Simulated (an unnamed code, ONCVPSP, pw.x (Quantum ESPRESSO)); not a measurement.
Equation-of-state test of one ONCV potential (Al (Z = 13))

ONCVPSP 4.0.1.1 (patched build) input, shortened (lines: element, Z, core and valence counts, functional; n l f; lmax; l rc ep ncon nbas qcut; lloc lpopt rc5 dvloc0; l nproj debl; icmod fcfact rcfact), LDA (Perdew-Wang 92), scalar-relativistic:

```
  Al 13.00    3    2  -001012      upf
    1    0    2.00
    2    0    2.00
    2    1    6.00
    3    0    2.00
    3    1    1.00
    2
    0    1.95    0.00    5    8    2.70
    1    2.20    0.00    4    8    4.10
    2    2.00    0.44    3    7    4.90
    4    5    1.60    3.00
    0    2    2.40
    1    2    1.60
    2    2    3.80
    3    2.25    1.80
```

Atomic tests: cutoffs needed: 12 Ha and 32 Ha (the cutoffs (Ha) at which the residual kinetic energy of the hardest occupied pseudo-wave falls to 1 and 0.1 mHa per electron) The cutoffs count occupied waves only; projector 2 of the d channel, the hardest unoccupied one, needs 57 Ha at the loose tolerance.; ghost test: no bound ghost flagged; no localised positive-energy state flagged; largest excitation error: -77 meV (all-electron minus pseudo) for 3s1 3p0, out of 4 test configurations.

Crystal test: sc Al in pw.x 7.5, no spin, 12³ k-points, Fermi–Dirac smearing 0.01 Ry, cutoffs 75/300 Ry. The reference is all-electron LAPW (unnamed code) with the same functional, mesh and smearing; V0 and B0 come from Birch–Murnaghan fits to the pressures at five volumes. Errors are pseudo minus all-electron; Δ is the rms difference of the E(V) curves that follow from these fits, minima aligned, over ±6 % about the mean V0. Mesh and smearing are coarse, so the numbers serve the comparison and aren't converged zero-temperature values; the lattice is a test structure that the element need not adopt.

All-electron: a0 = 2.683 Å (V0 = 19.31 Å³/atom), B0 = 60.7 GPa.

Question: How far does the potential miss the all-electron equation of state?

Answer: mean pressure error (GPa): +1.30; a0 (Å): 2.701; a0 error (%): +0.68; B0 error (%): -1.6; Δ (meV/atom): 5.2. This is a poor potential for the solid.

| V (Å³/atom) | P all-electron (GPa) | P pseudo (GPa) |
| --- | --- | --- |
| 18.267 | 3.82 | 5.35 |
| 18.747 | 1.93 | 3.33 |
| 19.228 | 0.27 | 1.57 |
| 19.709 | -1.18 | 0.01 |
| 20.189 | -2.45 | -1.36 |

Question: At the middle volume, how do free energy and pressure move when the wave cutoff is lowered (ecutrho kept at four times it)?

Answer:

| cutoff (Ry) | shift of F (meV/atom) | shift of P (GPa) |
| --- | --- | --- |
| 34 | +17.2 | +0.02 |
| 45 | +15.3 | -0.08 |
| 60 | +5.1 | -0.13 |

The run at the middle volume (84 k-points, 6 iterations) took about 16 s on one core of a shared host (Neoverse-N1, 64 threads, 124 GiB, load 55).
